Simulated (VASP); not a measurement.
Wanted: the native input for a VASP 6.6.1 run.

```yaml
Task: single point
Functional: PBE
Potentials_or_basis: VASP PAW PBE potentials, release 64 (Mn_pv, Sn_d)
Cutoff: 520 eV
k_mesh: 8 × 8 × 8
Occupations: gaussian, width 0.1 eV
Spin: collinear spin, typed start
Starting_moments: "[4.0, 0.0, 0.0] μB"
Dipole_correction: no
Further_INCAR_settings: ALGO = Normal; EDIFF = 1e-07; NBANDS = 32
```

The structure of MnSn2 lies in POSCAR:

```
MnSn2
1.0
   -1.8172948218      1.8172948218      4.4580513597
    1.8172948218     -1.8172948218      4.4580513597
    1.8172948218      1.8172948218     -4.4580513597
Mn Sn
1 2
Direct
    0.0000000000      0.0000000000      0.0000000000
    0.6650000000      0.6650000000      0.0000000000
    0.3350000000      0.3350000000      0.0000000000
```

The cell was built by a generator and needn't be a form met in nature.

The input as run:

INCAR

```
SYSTEM = MnSn2
PREC = Accurate
ENCUT = 520
EDIFF = 1E-7
ISMEAR = 0
SIGMA = 0.1
LREAL = .FALSE.
LASPH = .TRUE.
NELM = 150
ALGO = Normal
ISIF = 2
LWAVE = .FALSE.
LCHARG = .FALSE.
ISPIN = 2
MAGMOM = 4 0 0
LORBIT = 11
LMAXMIX = 4
GGA = PE
NBANDS = 32
```

KPOINTS

```
Automatic mesh
0
G
  8 8 8
  0 0 0
```

Potentials or basis: VASP PAW PBE potentials, release 64 (Mn_pv, Sn_d).

Launch:

```bash
$ cat potpaw_PBE.64/Mn_pv/POTCAR potpaw_PBE.64/Sn_d/POTCAR > POTCAR
$ mpirun -np 1 vasp_std > vasp.out
```

Results of the run:

The pressure is 5.6 GPa, the largest force is 0.787 eV/Å and the band gap on the k mesh is none (metal or under the smearing width). The net moment is 2.71 μB per cell and the site moments are Mn +3.05; Sn -0.12 μB. The valence electrons inside the program's atomic spheres are Mn 11.51; Sn 12.37.

It took 6 min on 1 thread of AMD EPYC 7R13 Processor (Zen 3), on a shared host, peak memory 0.36 GiB.
